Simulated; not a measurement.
The calculation used DFT PBE, scalar-relativistic, plane waves, PAW. All cells share a 420 eV cutoff and Γ-centred k meshes spaced about 0.3 Å⁻¹ or finer (0.25 for metals, 2π included). No spin polarisation.

These relaxed cells of Mg3BeTe4 all derive from the zinc-blende structure, more or less distorted, and differ in how Mg and Be are arranged on its sites.

Cell 1.

```
Mg Be Te
1.0
     6.29554    0.00000    0.00000
     0.00000    6.29554    0.00000
     0.00000    0.00000    6.29554
Mg Be Te
3 1 4
Cartesian
  3.1478 0.0000 3.1478
  0.0000 3.1478 3.1478
  3.1478 3.1478 0.0000
  0.0000 0.0000 0.0000
  1.4457 4.8499 4.8499
  4.8499 4.8499 1.4457
  4.8499 1.4457 4.8499
  1.4457 1.4457 1.4457
```

Cell 2.

```
Mg Be Te
1.0
     4.39857    0.00000    0.00000
     0.00000    4.39857    0.00000
     0.00000    0.00000   12.92272
Mg Be Te
3 1 4
Direct
  0.50000 0.50000 0.76546
  0.50000 0.50000 0.23454
  0.00000 0.00000 0.50000
  0.00000 0.00000 0.00000
  0.50000 0.00000 0.89963
  0.00000 0.50000 0.10036
  0.00000 0.50000 0.63278
  0.50000 0.00000 0.36722
```

Cell 3.

```
Mg Be Te
1.0
    -3.15436    3.15436    6.26265
     3.15436   -3.15436    6.26265
     3.15436    3.15436   -6.26265
Mg Be Te
3 1 4
Direct
  0.25000 0.75000 0.50000
  0.75000 0.25000 0.50000
  0.50000 0.50000 0.00000
  0.00000 0.00000 0.00000
  0.65810 0.65810 0.54700
  0.11110 0.11110 0.45300
  0.34190 0.88889 0.00000
  0.88889 0.34190 0.00000
```

**Question.** Rank the orderings by energy per atom.

**Answer.** Cell 3 (I-42m) is lowest; cell 1 (P-43m) lies 12 meV/atom higher and cell 2 (P-4m2) lies 22 meV/atom higher. Cell 3, 31.2 Å³/atom, gap 2.41 eV on its mesh: around Mg on a site of symmetry -4 lie 4 Te at 2.80 Å; around Mg on a site of symmetry -42m lie 4 Te at 2.84 Å; Be is surrounded by 4 Te at 2.48 Å; Te has 1 Be at 2.48 Å and 3 Mg at 2.80–2.84 Å. Cell 1, 31.2 Å³/atom, gap 2.35 eV on its mesh: around Mg lie 4 Te at 2.81 Å; Be is surrounded by 4 Te at 2.50 Å; Te is surrounded by 1 Be at 2.50 Å and 3 Mg at 2.81 Å. Cell 2, 31.3 Å³/atom, gap 2.29 eV on its mesh: Mg on a site of symmetry 2mm has 4 Te at 2.79–2.80 Å; around Mg on a site of symmetry -4m2 lie 4 Te at 2.79 Å; around Be lie 4 Te at 2.55 Å; around Te on its first site lie 2 Be at 2.55 Å and 2 Mg at 2.80 Å; 1 more site not described.

Spin–orbit coupling, which can matter for Te, is left out. Kohn–Sham gaps at this level usually fall short of measured ones. The missing spin–orbit coupling can work the other way here. With atoms moved at random, cell 1 and cell 3 came back. Cell 2 had no clear such test and can be a saddle point. Other orderings may lie lower. Some candidate types were left out of the draw beforehand, so a known form may be missing.

Cost: 4 of the runs behind this (PBE cell relaxation; inputs of 8 to 16 atoms) took 20 s to 5.8 min of wall time each, on one thread of Intel Xeon 6975P-C (Granite Rapids). Launch command: `dft run input.yaml --threads 1 --pin off --max-ram 2560MiB --backend cpu --events-out ev --progress --plain --runs-dir out`. The hosts were shared, so the times are rough. The program was a development build.
